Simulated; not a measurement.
## linear Os chain, moments started antiparallel: period, moment and channels by functional

Aim: how far do the period, the moment and the conductance of the linear Os chain, moments started antiparallel depend on the functional, the datasets and spin-orbit coupling, and at what cost?

Main program and level: unnamed code; DFT PBE, plane waves, PAW; relaxation of a chain's period, in the first sound run; inputs show where later runs differ.

Most raw output is cut from this account.

**1. Set-up**

The cell holds 2 atoms: 2 Os. Cell: a = 7.500 Å, b = 7.500 Å, c = 5.472 Å, α = 90.0°, β = 90.0°, γ = 90.0°. Vacuum lies along a and b. The structure's axis is c.

**2. Relaxing the period, level PBE, cutoff 420 eV**

Band widths follow the bond lengths, so the chain is relaxed first. The atoms and the third cell vector are free; the box across stays fixed as vacuum. Moments are seeded so that a magnetic state can form if it lies lower. A Fermi-Dirac smearing is set since the result may be a metal. The pressure printed is a third of the stress's trace over the whole box, vacuum included; only the stress along the axis is relaxed.

input.yaml reads:

```yaml
crystal:
  lattice:
    - [7.5, 0.0, 0.0]
    - [0.0, 7.5, 0.0]
    - [0.0, 0.0, 5.472]
  atoms:
    - { symbol: Os, position: [0.5, 0.5, 0.0], spin: 1.5 }
    - { symbol: Os, position: [0.5, 0.5, 0.5], spin: -1.5 }
magnetization:
  spin_polarized: true
kpoints:
  mp_grid: { grid: [1, 1, 15] }
scf:
  occupations: { method: fermi_dirac, width: 0.05 }
hamiltonian:
  xc: pbe
relax:
  cell: { fix: [a, b, alpha, beta, gamma] }
  max_steps: 60
```

Run with:

```sh
dft run input.yaml --threads 4 --pin off --max-ram 8192MiB --backend cpu --events-out ev --progress --plain --runs-dir out
```

Run time: 19 s. Hardware: 4 threads of Arm Neoverse V1, shared host; peak memory 0.59 GiB.

Relaxation path:

| step | energy less that of the first step (eV) | largest force component (eV/Å) | pressure (GPa) | volume (Å³) |
| --- | --- | --- | --- | --- |
| 1 | 0.0000 | 0.0000 | -2.88 | 307.80 |
| 2 | -0.8026 | 0.0000 | -2.96 | 292.79 |
| 3 | -1.5389 | 0.0000 | -2.35 | 277.79 |
| 4 | -2.0538 | 0.0000 | -2.07 | 262.78 |
| 5 | -2.2127 | 0.0000 | 1.13 | 247.78 |
| 6 | -2.2603 | 0.0000 | -0.37 | 253.54 |
| 7 | -2.2633 | 0.0000 | -0.02 | 252.05 |
| 8 | -2.2635 | 0.0000 | -0.09 | 252.35 |
| 9* | -2.2610 | 0.0000 | -0.09 | 252.35 |

Relaxation steps marked * repeat the geometry before them on a plane-wave basis chosen anew for their cell, so energy and pressure can jump there.

The run keeps the 16 symmetry operations that it works with, so distortions that break them were not tested.

| cell as run | before | after | change |
| --- | --- | --- | --- |
| c (Å) | 5.472 | 4.486 | -18.0 % |

The relaxed structure:

```
Os
1.0
     7.50000    0.00000    0.00000
     0.00000    7.50000    0.00000
     0.00000    0.00000    4.48623
Os
2
Direct
  0.50000 0.50000 0.00000
  0.50000 0.50000 0.50000
```

Numbers from this step:

- energy at zero smearing: -22759.1792 eV
- cell length along the wire: 4.486 Å

The cell's length comes to 4.486 Å with no moment. The two atoms stand evenly on a line, so the true period is half of it. That is -18 % against the start, more than a small adjustment.

The cell shrank by 18.0 % in its periodic edges.

**3. The wire at its relaxed period, level PBE, cutoff 420 eV**

This step: DFT PBE, plane waves, PAW; channels and complex bands of a perfect chain.

At the relaxed period the Bloch states of the perfect chain are found at each energy: those that move forward count the open channels, and those that decay describe how a disturbance dies away inside the wire itself. An energy step of 0.035 eV is under the 0.039 eV that the program asks for its thermal average at 300 K.

input.yaml reads:

```yaml
crystal:
  lattice:
    - [7.5, 0.0, 0.0]
    - [0.0, 7.5, 0.0]
    - [0.0, 0.0, 4.4862274063]
  atoms:
    - { symbol: Os, position: [0.5, 0.5, 0.0] }
    - { symbol: Os, position: [0.5, 0.5, 0.5] }
kpoints:
  mp_grid: { grid: [1, 1, 18] }
  band_path: { path: ["Γ", Z], npoints: 60 }
scf:
  occupations: { method: fermi_dirac, width: 0.05 }
hamiltonian:
  xc: pbe
output:
  transmission:
    e_range: [-2, 2]
    de: 0.035
    kmesh: [1, 1]
    reduced_basis: true
    leads: [[0, 0]]
  dos: { projected: true, e_range: [-6, 4] }
  write_potential: true
  write_density: true
  volumetric_format: npy
  elf: true
```

Wall time 22 s (4 threads); peak memory 0.56 GiB.

Numbers from this step:

| Quantity | Value |
| --- | --- |
| energy at zero smearing | -22759.1639 eV |
| channels at the energy nearest the Fermi level, one spin | 6 |
| conductance of the lead as this run defines it | 6.000 G₀ |
| band gap | 0 eV |

The open channels of the lead, one spin by energy, zero at the Fermi level:

energy (eV), open channels of the lead, one spin and a bar from the least value:
```
    -2.00       4.00 ##########
    -1.90       4.00 ##########
    -1.79       4.00 ##########
    -1.69       4.00 ##########
    -1.58       4.00 ##########
    -1.48       6.00 ##############################
    -1.37       6.00 ##############################
    -1.23       6.00 ##############################
    -1.12       6.00 ##############################
    -1.02       6.00 ##############################
    -0.92       6.00 ##############################
    -0.81       6.00 ##############################
    -0.70       6.00 ##############################
    -0.60       6.00 ##############################
    -0.49       6.00 ##############################
    -0.39       6.00 ##############################
    -0.28       6.00 ##############################
    -0.18       6.00 ##############################
    -0.07       6.00 ##############################
    -0.01       6.00 ##############################
     0.07       6.00 ##############################
     0.17       6.00 ##############################
     0.28       6.00 ##############################
     0.38       6.00 ##############################
     0.48       4.00 ##########
     0.59       4.00 ##########
     0.69       4.00 ##########
     0.80       4.00 ##########
     0.91       4.00 ##########
     1.01       4.00 ##########
     1.11       4.00 ##########
     1.22       4.00 ##########
     1.36       4.00 ##########
     1.47       4.00 ##########
     1.57       3.00 
     1.68       3.00 
     1.78       3.00 
     1.89       3.00 
     1.99       3.00
```

The slowest values at each energy, most degenerate partners merged, listed up to 1.5 1/Å. Im kz of the slowest decaying states against energy, zero at the Fermi level:

| energy (eV) | decay 1 (Å⁻¹) | decay 2 (Å⁻¹) | decay 3 (Å⁻¹) | decay 4 (Å⁻¹) |
| --- | --- | --- | --- | --- |
| -2.0000 | 0.485 | 0.490 | 1.30 | 1.35 |
| -1.7550 | 0.352 | 0.359 | 1.27 | 1.33 |
| -1.5100 | 0.0842 | 0.108 | 1.25 | 1.31 |
| -1.2650 | 1.22 | 1.28 | 1.43 | - |
| -0.9850 | 1.19 | 1.25 | 1.41 | - |
| -0.7400 | 1.16 | 1.22 | 1.38 | - |
| -0.4950 | 1.13 | 1.20 | 1.36 | - |
| -0.2500 | 1.11 | 1.17 | 1.33 | - |
| -0.0050 | 1.08 | 1.14 | 1.31 | 1.48 |
| 0.2400 | 1.05 | 1.11 | 1.28 | 1.46 |
| 0.4850 | 0.101 | 0.103 | 1.01 | 1.08 |
| 0.7650 | 0.310 | 0.977 | 1.05 | 1.23 |
| 1.0100 | 0.403 | 0.403 | 0.943 | 1.02 |
| 1.2550 | 0.471 | 0.471 | 0.909 | 0.984 |
| 1.5000 | 0.0309 | 0.525 | 0.525 | 0.873 |
| 1.7450 | 0.166 | 0.570 | 0.570 | 0.836 |

The electronic bands at the labelled points (eV, zero at the Fermi level):

| point | band 11 | band 12 | band 13 | band 14 | band 15 | band 16 | band 17 | band 18 |
| --- | --- | --- | --- | --- | --- | --- | --- | --- |
| Γ | -4.36 | -2.34 | -1.50 | -1.49 | 0.45 | 0.45 | 1.49 | 2.67 |
| halfway | -3.67 | -1.95 | -1.25 | -1.24 | 0.11 | 0.12 | 0.62 | 0.82 |
| Z | -1.77 | -1.77 | -1.29 | -1.29 | -0.84 | -0.84 | -0.62 | -0.62 |

Electrostatic potential energy in the ca plane at fractional y = 0.500, with atoms of Os within 0.2 Å of it. With pseudopotentials it is smooth inside the atoms' cores, unlike the true potential.

Values in eV, 23 rows by 14 columns, each cell a mean:
```
  4   4   4   4   4   4   4   4   4   4   4   4   4   4
  4   4   4   4   4   4   4   4   4   4   4   4   4   4
  4   4   4   4   4   4   4   3   4   4   4   4   4   4
  3   3   3   3   3   3   3   3   3   3   3   3   3   3
  3   3   3   3   3   3   3   3   3   3   3   3   3   3
  2   3   3   3   3   3   3   2   3   3   3   3   3   3
  0   1   2   2   2   1   1   0   1   2   2   2   1   1
 -6  -4  -1   0   0  -2  -5  -6  -4  -1   0   0  -2  -5
-25 -19  -9  -4  -5 -12 -22 -25 -19  -9  -4  -5 -13 -22
-50 -43 -26 -11 -15 -33 -47 -50 -43 -25 -11 -15 -33 -47
-59 -55 -39 -18 -24 -46 -58 -59 -55 -38 -18 -25 -46 -58
-59 -57 -42 -20 -27 -49 -59 -59 -57 -40 -20 -27 -49 -59
-56 -49 -31 -13 -19 -39 -53 -56 -49 -31 -14 -19 -39 -53
-37 -29 -15  -6  -8 -21 -34 -37 -29 -15  -6  -8 -21 -33
-11  -8  -3  -1  -2  -5  -9 -11  -8  -3  -1  -2  -5  -9
 -1   0   1   2   1   0  -1  -1   0   1   2   1   0  -1
  2   2   2   3   3   2   2   2   2   2   3   3   2   2
  3   3   3   3   3   3   3   3   3   3   3   3   3   3
  3   3   3   3   3   3   3   3   3   3   3   3   3   3
  3   3   3   4   3   3   3   3   3   3   4   3   3   3
  4   4   4   4   4   4   4   4   4   4   4   4   4   4
  4   4   4   4   4   4   4   4   4   4   4   4   4   4
  4   4   4   4   4   4   4   4   4   4   4   4   4   4
```
Columns run along c (4.5 Å; values clipped at the 3rd and 97th percentile), rows up along a (7.5 Å). Atoms in or near the plane, at fractional coordinates: Os at (0.00, 0.50), Os at (0.50, 0.50).

Valence density in the ca plane at fractional y = 0.500, with atoms of Os within 0.2 Å of it. It is the smooth field of the valence electrons, not physical close to the nuclei.

Ten even steps from '_' (0.0 e/Å³) to '@' (7.9 e/Å³), each cell a mean:
```
____________________________
____________________________
____________________________
____________________________
____________________________
____________________________
____________________________
____________________________
....________......________..
**==..__..::++**==..__..::++
@@##--....++%%@@##--....++%%
@@%%==..::++@@@@%%--..::++@@
%%++::....--##%%++::....--**
--::..____..::--::..____..::
____________________________
____________________________
____________________________
____________________________
____________________________
____________________________
____________________________
____________________________
____________________________
```
Columns run along c (4.5 Å), rows up along a (7.5 Å). Atoms in or near the plane, at fractional coordinates: Os at (0.00, 0.50), Os at (0.50, 0.50).

ELF in the ca plane at fractional y = 0.500, with atoms of Os within 0.2 Å of it. It is the smooth field of the valence electrons, not physical close to the nuclei.

Ten even steps from '0' (0.00) to '9' (0.66), each cell a mean:
```
00000000000000
00000000000000
00000000000000
11111111111111
22222222222222
33343333334333
34455443445544
44565444456544
65455466545546
99655799965579
79855987975599
59856975985698
99755899965589
87555588755557
44465444446544
44465444455544
33444433344443
22232222223222
11111111111111
00000000000000
00000000000000
00000000000000
00000000000000
```
Columns run along c (4.5 Å), rows up along a (7.5 Å). Atoms in or near the plane, at fractional coordinates: Os at (0.00, 0.50), Os at (0.50, 0.50).

By hand: the program gives 8.2646 × 10^14 S/m² over the cell's cross-section of 56.25 Å² = 5.625 × 10^-19 m², so one cell conducts 4.649 × 10^-4 S. Divided by G0 = 2e²/h = 7.748 × 10^-5 S this is 6.00 G0, a resistance of 2.15 kΩ.

At the computed energy nearest the Fermi level there are 6 channels a spin, and the thermal average gives 6.00 G₀.

**4. Relaxation of atoms and period**

This step: DFT LDA, plane waves, PAW; relaxation of a chain's period.

The relaxation is repeated under another functional. LDA has no gradient terms and tends to overbind, so it marks the short end of the likely bond lengths.

input.yaml reads:

```yaml
crystal:
  lattice:
    - [7.5, 0.0, 0.0]
    - [0.0, 7.5, 0.0]
    - [0.0, 0.0, 5.472]
  atoms:
    - { symbol: Os, position: [0.5, 0.5, 0.0], spin: 1.5 }
    - { symbol: Os, position: [0.5, 0.5, 0.5], spin: -1.5 }
magnetization:
  spin_polarized: true
kpoints:
  mp_grid: { grid: [1, 1, 15] }
scf:
  occupations: { method: fermi_dirac, width: 0.05 }
hamiltonian:
  xc: lda
relax:
  cell: { fix: [a, b, alpha, beta, gamma] }
  max_steps: 60
```

Run time: 13 s. Hardware: 4 threads; peak memory 0.54 GiB.

The steps of the relaxation:

| step | energy less that of the first step (eV) | largest force component (eV/Å) | pressure (GPa) | volume (Å³) |
| --- | --- | --- | --- | --- |
| 1 | 0.0000 | 0.0000 | -3.63 | 307.80 |
| 2 | -1.0236 | 0.0000 | -3.79 | 292.79 |
| 3 | -2.0394 | 0.0000 | -3.60 | 277.79 |
| 4 | -2.9723 | 0.0000 | -2.89 | 262.78 |
| 5 | -3.3847 | 0.0000 | 0.14 | 247.78 |
| 6 | -3.3863 | 0.0000 | -0.18 | 248.96 |
| 7 | -3.3866 | 0.0000 | -0.09 | 248.63 |
| 8* | -3.3852 | 0.0000 | -0.09 | 248.63 |

Relaxation steps marked * repeat the geometry before them on a plane-wave basis chosen anew for their cell, so energy and pressure can jump there.

Forces are held to the 16 operations that the run works with; a distortion that breaks them can't arise in this run.

| cell as run | before | after | change |
| --- | --- | --- | --- |
| c (Å) | 5.472 | 4.420 | -19.2 % |

Final coordinates:

```
Os
1.0
     7.50000    0.00000    0.00000
     0.00000    7.50000    0.00000
     0.00000    0.00000    4.42011
Os
2
Direct
  0.50000 0.50000 0.00000
  0.50000 0.50000 0.50000
```

The cell's length comes to 4.420 Å, -1.5 % against the first run, with no moment. The two atoms stand evenly on a line, so the true period is half of it. That is -19 % against the start, more than a small adjustment.

**5. Bands of the perfect wire, level LDA, cutoff 420 eV**

This step: DFT LDA, plane waves, PAW; channels and complex bands of a perfect chain.

The channels are counted again under LDA, at the period that it gave.

input.yaml reads:

```yaml
crystal:
  lattice:
    - [7.5, 0.0, 0.0]
    - [0.0, 7.5, 0.0]
    - [0.0, 0.0, 4.4201102576]
  atoms:
    - { symbol: Os, position: [0.5, 0.5, 0.0] }
    - { symbol: Os, position: [0.5, 0.5, 0.5] }
kpoints:
  mp_grid: { grid: [1, 1, 19] }
  band_path: { path: ["Γ", Z], npoints: 60 }
scf:
  occupations: { method: fermi_dirac, width: 0.05 }
hamiltonian:
  xc: lda
output:
  transmission:
    e_range: [-2, 2]
    de: 0.035
    kmesh: [1, 1]
    reduced_basis: true
    leads: [[0, 0]]
  dos: { projected: true, e_range: [-6, 4] }
```

The job ended after 17 s (4 threads; peak memory 0.52 GiB; 58 s of CPU time).

Open channels of the lead, one spin against energy, zero at the Fermi level:

| energy (eV) | open channels of the lead, one spin |
| --- | --- |
| -2.000 | 4 |
| -1.895 | 4 |
| -1.790 | 4 |
| -1.685 | 4 |
| -1.615 | 6 |
| -1.510 | 6 |
| -1.405 | 6 |
| -1.300 | 6 |
| -1.195 | 6 |
| -1.090 | 6 |
| -0.985 | 6 |
| -0.915 | 6 |
| -0.810 | 6 |
| -0.705 | 6 |
| -0.600 | 6 |
| -0.495 | 6 |
| -0.390 | 6 |
| -0.285 | 6 |
| -0.215 | 6 |
| -0.110 | 6 |
| -0.005 | 6 |
| 0.100 | 6 |
| 0.205 | 6 |
| 0.310 | 6 |
| 0.415 | 6 |
| 0.485 | 4 |
| 0.590 | 4 |
| 0.695 | 4 |
| 0.800 | 4 |
| 0.905 | 4 |
| 1.010 | 4 |
| 1.115 | 4 |
| 1.185 | 4 |
| 1.290 | 4 |
| 1.395 | 4 |
| 1.500 | 4 |
| 1.605 | 3 |
| 1.710 | 3 |
| 1.815 | 3 |
| 1.885 | 3 |

At the computed energy nearest the Fermi level there are 6 channels a spin, and the thermal average gives 6.00 G₀.

**6. Relaxing the period**

This step: DFT PBEsol, plane waves, PAW; relaxation of a chain's period.

The relaxation is repeated under another functional. PBEsol weakens PBE's gradient terms and usually lands between LDA and PBE.

input.yaml reads:

```yaml
crystal:
  lattice:
    - [7.5, 0.0, 0.0]
    - [0.0, 7.5, 0.0]
    - [0.0, 0.0, 5.472]
  atoms:
    - { symbol: Os, position: [0.5, 0.5, 0.0], spin: 1.5 }
    - { symbol: Os, position: [0.5, 0.5, 0.5], spin: -1.5 }
magnetization:
  spin_polarized: true
kpoints:
  mp_grid: { grid: [1, 1, 15] }
scf:
  occupations: { method: fermi_dirac, width: 0.05 }
hamiltonian:
  xc: pbesol
relax:
  cell: { fix: [a, b, alpha, beta, gamma] }
  max_steps: 60
```

Wall time 14 s (4 threads); peak memory 0.6 GiB; 48 s of CPU time.

Relaxation path:

| step | energy less that of the first step (eV) | largest force component (eV/Å) | pressure (GPa) | volume (Å³) |
| --- | --- | --- | --- | --- |
| 1 | 0.0000 | 0.0000 | -3.17 | 307.80 |
| 2 | -0.8776 | 0.0000 | -3.33 | 293.10 |
| 3 | -1.7321 | 0.0000 | -2.82 | 278.09 |
| 4 | -2.4476 | 0.0000 | -2.61 | 263.08 |
| 5 | -2.7810 | 0.0000 | 0.44 | 248.08 |
| 6 | -2.7893 | 0.0000 | -0.26 | 250.69 |
| 7 | -2.7904 | 0.0000 | -0.10 | 250.05 |
| 8* | -2.7884 | 0.0000 | -0.10 | 250.05 |

Relaxation steps marked * repeat the geometry before them on a plane-wave basis chosen anew for their cell, so energy and pressure can jump there.

Forces are held to the 16 operations that the run works with; a distortion that breaks them can't arise in this run.

| cell as run | before | after | change |
| --- | --- | --- | --- |
| c (Å) | 5.472 | 4.445 | -18.8 % |

Final coordinates:

```cif
data_structure
_symmetry_space_group_name_H-M 'P 1'
_symmetry_Int_Tables_number 1
_cell_length_a 7.5000
_cell_length_b 7.5000
_cell_length_c 4.4453
_cell_angle_alpha 90.000
_cell_angle_beta 90.000
_cell_angle_gamma 90.000
_cell_volume 250.05
loop_
_atom_site_label
_atom_site_type_symbol
_atom_site_fract_x
_atom_site_fract_y
_atom_site_fract_z
_atom_site_occupancy
Os1 Os 0.50000 0.50000 0.00000 1
Os2 Os 0.50000 0.50000 0.50000 1
```

The cell's length comes to 4.445 Å, -0.9 % against the first run, with no moment. The two atoms stand evenly on a line, so the true period is half of it. That is -19 % against the start, more than a small adjustment.

**7. The wire at its relaxed period, level PBEsol, cutoff 420 eV**

This step: DFT PBEsol, plane waves, PAW; channels and complex bands of a perfect chain.

The channels are counted again under PBEsol, at the period that it gave.

input.yaml reads:

```yaml
crystal:
  lattice:
    - [7.5, 0.0, 0.0]
    - [0.0, 7.5, 0.0]
    - [0.0, 0.0, 4.4453294518]
  atoms:
    - { symbol: Os, position: [0.5, 0.5, 0.0] }
    - { symbol: Os, position: [0.5, 0.5, 0.5] }
kpoints:
  mp_grid: { grid: [1, 1, 18] }
  band_path: { path: ["Γ", Z], npoints: 60 }
scf:
  occupations: { method: fermi_dirac, width: 0.05 }
hamiltonian:
  xc: pbesol
output:
  transmission:
    e_range: [-2, 2]
    de: 0.035
    kmesh: [1, 1]
    reduced_basis: true
    leads: [[0, 0]]
  dos: { projected: true, e_range: [-6, 4] }
```

Wall time 23 s (4 threads); peak memory 0.55 GiB; 77 s of CPU time.

Open channels of the lead, one spin against energy, zero at the Fermi level:

| energy (eV) | open channels of the lead, one spin |
| --- | --- |
| -2.00 | 4 |
| -1.90 | 4 |
| -1.79 | 4 |
| -1.69 | 4 |
| -1.58 | 4 |
| -1.48 | 6 |
| -1.37 | 6 |
| -1.23 | 6 |
| -1.12 | 6 |
| -1.02 | 6 |
| -0.92 | 6 |
| -0.81 | 6 |
| -0.70 | 6 |
| -0.60 | 6 |
| -0.49 | 6 |
| -0.39 | 6 |
| -0.28 | 6 |
| -0.18 | 6 |
| -0.07 | 6 |
| -0.01 | 6 |
| 0.07 | 6 |
| 0.17 | 6 |
| 0.28 | 6 |
| 0.38 | 6 |
| 0.48 | 4 |
| 0.59 | 4 |
| 0.69 | 4 |
| 0.80 | 4 |
| 0.91 | 4 |
| 1.01 | 4 |
| 1.11 | 4 |
| 1.22 | 4 |
| 1.36 | 4 |
| 1.47 | 4 |
| 1.57 | 3 |
| 1.68 | 3 |
| 1.78 | 3 |
| 1.89 | 3 |
| 1.99 | 3 |

At the computed energy nearest the Fermi level there are 6 channels a spin, and the thermal average gives 6.00 G₀.

[end of part 1 of 2]

[Logs are printed without paths, hosts, clocks, repeated set-up lines and the standing remarks that a program may print on its own settings, such as how far it seeks lower states.]

[Hosts, paths, dates, database ids (printed as entryN), source tags and the programs' standing remarks are cut or masked in the printed files.]
